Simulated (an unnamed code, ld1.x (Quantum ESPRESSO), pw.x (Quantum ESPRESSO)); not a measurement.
# From atom to crystal: RRKJ potential for Os

ld1.x (Quantum ESPRESSO) 7.5 input, shortened:

```
&input
   title='Os', zed=76., rel=1, dft='PBE', iswitch=3,
   config='[Xe] 4f14 5d6 5f-2 6s0.5 6p0'
 /
 &inputp
   pseudotype=2, tm=.false., rho0=0.001, lloc=-1, rcloc=3.45,
   nlcc=.true., new_core_ps=.true.
 /
4
6S  1  0   0.50   0.00  2.45  2.45  0.0
6P  2  1   0.00   0.00  3.70  3.70  0.0
5D  3  2   6.00   0.00  1.40  1.40  0.0
5F  4  3  -2.00   0.20  2.95  2.95  0.0
 &test
   configts(1)='5d6 6s0.5 6p0'
 /
```

Atomic tests: cutoffs needed: 80 Ry and 100 Ry (the cutoffs (Ry, on a coarse ladder) from which the occupation-weighted sum of valence levels, in a spherical-Bessel basis at the reference potential, stays within 10 and 1 mRy of its value at 400 Ry); ghost test: no extra level below or beside the all-electron valence levels (s, p, d, f tested) (spherical-Bessel basis up to 400 Ry, 20 bohr box); largest excitation error: -187 meV (all-electron minus pseudo) for 5d5 6s2 6p1, out of 7 test configurations.

Crystal test: sc Os in pw.x 7.5, no spin, 13³ k-points, Fermi–Dirac smearing 0.01 Ry, cutoffs 120/480 Ry. The reference is all-electron LAPW (unnamed code) with the same functional, mesh and smearing; V0 and B0 come from Birch–Murnaghan fits to the pressures at five volumes. Errors are pseudo minus all-electron; Δ is the rms difference of the E(V) curves that follow from these fits, minima aligned, over ±6 % about the mean V0. Mesh and smearing are coarse, so the numbers serve the comparison and aren't converged zero-temperature values; the lattice is a test structure that the element need not adopt.

All-electron: a0 = 2.558 Å (V0 = 16.75 Å³/atom), B0 = 267.5 GPa.

Problem. How far does the potential miss the all-electron equation of state?

Solution. mean pressure error (GPa): +5.54; a0 (Å): 2.576; a0 error (%): +0.68; B0 error (%): -3.9; Δ (meV/atom): 19.8. The largest radius (3.70 bohr) exceeds half the bond length (2.42 bohr), so the spheres overlap, which is one possible source of error among others. This is a poor potential for the solid.

| V (Å³/atom) | P all-electron (GPa) | P pseudo (GPa) |
| --- | --- | --- |
| 15.904 | 15.62 | 21.93 |
| 16.322 | 7.31 | 13.21 |
| 16.741 | 0.11 | 5.62 |
| 17.160 | -6.14 | -0.99 |
| 17.578 | -11.55 | -6.73 |

Problem. At the middle volume, how do free energy and pressure move when the wave cutoff is lowered (ecutrho kept at four times it)?

Solution.

| cutoff (Ry) | shift of F (meV/atom) | shift of P (GPa) |
| --- | --- | --- |
| 54 | +763.5 | -16.16 |
| 72 | +142.5 | -7.75 |
| 96 | +3.3 | +0.05 |

The run at the middle volume (84 k-points, 7 iterations) took about 18 s on one core of a shared host (Neoverse-V2, 96 threads, 742 GiB, load 29).
